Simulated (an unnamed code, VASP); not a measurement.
# One calculation of LiO2, two programs

```
Li O
1.0
     0.00000    2.34450    2.34450
     2.34450    0.00000    2.34450
     2.34450    2.34450    0.00000
Li O
1 2
Direct
  0.00000 0.00000 0.00000
  0.25000 0.25000 0.25000
  0.75000 0.75000 0.75000
```

The cell comes from a database or a generator and needn't be the stable form of this composition.

Alike in both runs: task electric field gradients; functional PBE; k mesh 9 × 9 × 9; occupations fermi-dirac, width 0.05 eV; no spin polarisation.

|  | VASP | unnamed code |
| --- | --- | --- |
| version | VASP 6.6.1 | unnamed code |
| potentials or method | VASP PAW PBE potentials, release 64 (Li_sv, O) | plane-wave PAW, scalar-relativistic |
| plane-wave cutoff (eV) | 520 | 420 |
| valence electrons in the cell | 15 | 15 |

|  | VASP | unnamed code | unnamed code less VASP |
| --- | --- | --- | --- |
| Vzz of the field gradient on the site that differs most (V/Å²) | 0.0 | 0.0 | 0.00 |

Caveats: an odd number of electrons without spin polarisation forces a metal; a magnetic or distorted state may lie lower.

Time and hardware:

|  | VASP | unnamed code |
| --- | --- | --- |
| wall time | not given | 1.6 s |
| run on | 1 core | 1 thread |
| processor | Intel Xeon 6975P-C (Granite Rapids) | Arm Neoverse V1 |
| launch command | `mpirun -np 1 vasp_std > vasp.out` | `dft run input.yaml --threads 1 --pin off --max-ram 2560MiB --backend cpu --events-out ev --progress --plain --runs-dir out` |

Each time is that of a single run on a shared host, so it is rough. A time includes anything else that the run computed. The unnamed code was a development build.
